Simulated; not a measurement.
The calculation used DFT PBE, scalar-relativistic, plane waves, PAW. All cells share a 420 eV cutoff and Γ-centred k meshes spaced at most about 0.3 Å⁻¹ (2π included). No spin polarisation.

All energies are static (0 K, no zero-point motion).

Compare these two cells of BeSn2S3, each relaxed at this level.

A.

```yaml
crystal:
  lattice:
    - [5.15714, 0.00000, 0.00000]
    - [0.00000, 3.59717, 0.00000]
    - [-0.84598, 0.00000, 8.58700]
  atoms:
    - { symbol: Be, position: [0.42938, 0.50000, 0.15521] }
    - { symbol: Sn, position: [0.47980, 0.50000, 0.57451] }
    - { symbol: Sn, position: [0.96889, 0.00000, 0.94364] }
    - { symbol: S, position: [0.33358, 0.50000, 0.91760] }
    - { symbol: S, position: [0.44716, 0.00000, 0.26677] }
    - { symbol: S, position: [0.84119, 0.00000, 0.64227] }
```

B.

```yaml
crystal:
  lattice:
    - [9.04977, -1.82476, 0.00000]
    - [9.04977, 1.82476, 0.00000]
    - [-1.25066, 0.00000, 4.95518]
  atoms:
    - { symbol: Be, position: [0.54043, 0.54043, 0.45629] }
    - { symbol: Sn, position: [0.23612, 0.23612, 0.43737] }
    - { symbol: Sn, position: [0.92606, 0.92606, 0.95520] }
    - { symbol: S, position: [0.42497, 0.42497, 0.32399] }
    - { symbol: S, position: [0.09421, 0.09421, 0.51782] }
    - { symbol: S, position: [0.77644, 0.77644, 0.80933] }
```

**Question.** Which form is favoured at zero pressure, and by what margin per atom?

**Answer.** B is lower, by 45 meV/atom. A has space group Pm (No. 6), 26.5 Å³/atom and a gap of 0.59 eV on its mesh; B has space group Cm (No. 8), 27.3 Å³/atom and a gap of 0.72 eV. Counting S atoms around Be and Sn (those within 1.25 times the shortest such distance or 1.15 times the sum of covalent radii, 1.27 where that leaves under three; a plus sign parts nearer from farther groups; a slash parts the counts of unlike sites), A has Be 3, Sn 3/2+3 and B has Be 3, Sn 3. In A, Be has 3 S at 2.04–2.06 Å; around Sn on its first site lie 2 S at 2.61 Å and 3 S at 3.13–3.20 Å; S on its first site has 1 Be at 2.06 Å and 2 Sn at 2.63 Å; 3 more sites not described. In B, Be has 3 S at 2.03–2.06 Å; Sn on its first site is surrounded by 3 S at 2.61–2.70 Å; around S on its first site lie 1 Be at 2.03 Å and 2 Sn at 2.63 Å; 3 more sites not described. Origin: A, invented; B, invented, then shaken at random and relaxed again.

Weakly bound directions are ill-defined at this level, which has no dispersion term (Pm, Cm), and this can change margins and order among such cells. Kohn–Sham gaps at this level usually fall short of measured ones. Cells relaxed within their symmetry can be saddle points.
